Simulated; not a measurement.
Molecular dynamics on a 2×2×1 supercell (12 atoms) of HfTe2 (CdI2 type), relaxed with r2SCAN+rVV10. Forces come from PBEsol in a plane-wave code: a Langevin thermostat at fixed volume, 450 K, steps of 3 fs. Classical nuclei, no spin polarisation; a few dozen steps show the first response, not equilibrium.

```yaml
crystal:
  lattice:
    - [7.9486130864, 1.0e-10, 0.0]
    - [-3.9743065432, 6.8837008576, 0.0]
    - [0.0, 0.0, 6.7600781363]
  atoms:
    - { symbol: Hf, position: [0.0, 0.0, 0.0] }
    - { symbol: Te, position: [0.1666666667, 0.3333333333, 0.258095509] }
    - { symbol: Te, position: [0.3333333333, 0.1666666667, 0.741904491] }
    - { symbol: Hf, position: [0.0, 0.5, 0.0] }
    - { symbol: Te, position: [0.1666666667, 0.8333333333, 0.258095509] }
    - { symbol: Te, position: [0.3333333333, 0.6666666667, 0.741904491] }
    - { symbol: Hf, position: [0.5, 0.0, 0.0] }
    - { symbol: Te, position: [0.6666666667, 0.3333333333, 0.258095509] }
    - { symbol: Te, position: [0.8333333333, 0.1666666667, 0.741904491] }
    - { symbol: Hf, position: [0.5, 0.5, 0.0] }
    - { symbol: Te, position: [0.6666666667, 0.8333333333, 0.258095509] }
    - { symbol: Te, position: [0.8333333333, 0.6666666667, 0.741904491] }
kpoints:
  mp_grid: { grid: [3, 3, 3] }
hamiltonian:
  xc: pbesol
scf:
  occupations: { method: fermi_dirac, width: 0.039 }
md:
  ensemble: nvt_langevin
  temperature: 450
  timestep: 3.0
  n_steps: 40
  initial_velocities: maxwell_boltzmann
  seed: 8698
```

Command: `dft run input.yaml --threads 4 --pin off --max-ram 3686MiB --backend cpu --events-out ev --progress --plain --runs-dir out`. It ended after 7.6 min on 4 threads of Arm Neoverse N1, on a shared host; peak host memory 1.9 GiB.

```csv
step,t (fs),T (K),free energy F from step 0 (meV/atom),kinetic energy (meV/atom),largest force (eV/Å)
0,0,412,0.0,53.3,0.01
1,3,443,0.2,57.2,0.08
2,6,465,0.9,60.1,0.17
3,9,399,2.0,51.5,0.27
4,12,413,3.5,53.4,0.36
5,15,358,5.4,46.3,0.46
6,18,336,7.6,43.5,0.57
7,21,311,10.0,40.2,0.66
8,24,320,12.8,41.3,0.75
9,27,342,15.8,44.3,0.84
10,30,309,18.9,39.9,0.92
11,33,285,21.8,36.8,0.97
12,36,268,24.5,34.6,1.00
```

The temperature goes from 412 K to 268 K in 36 fs. The thermostat hasn't had time to restore it. The atoms start on their lattice sites with kinetic energy alone, so much of it first passes into potential energy. By the last step the atoms have moved 0.08 Å in the root mean square, the drift of the whole cell taken out, 0.12 Å at most. The job's limit cut the run after 12 of 40 steps.

Positions (Å) and forces (eV/Å) at step 12:
```
Hf  -0.064   0.064  -0.002     0.485  -0.754   0.006
Te  -0.031   2.250   1.704     0.001   0.436   0.397
Te   2.089   1.190   5.059    -0.523  -0.346  -0.580
Hf  -1.981   3.384  -0.064     0.125   0.706   0.373
Te  -2.056   5.799   1.795     0.318  -0.327  -0.520
Te  -0.017   4.549   5.064     0.082   0.265  -0.109
Hf   3.963   0.073   0.032    -0.313  -0.931   0.164
Te   3.939   2.319   1.697     0.390  -0.053   0.859
Te   5.947   1.103   5.028     0.006   0.096  -0.543
Hf   2.058   3.404   0.012    -0.469   0.453  -0.481
Te   1.969   5.663   1.685     0.089   0.383   0.359
Te   4.007   4.604   4.996    -0.190   0.070   0.075
```
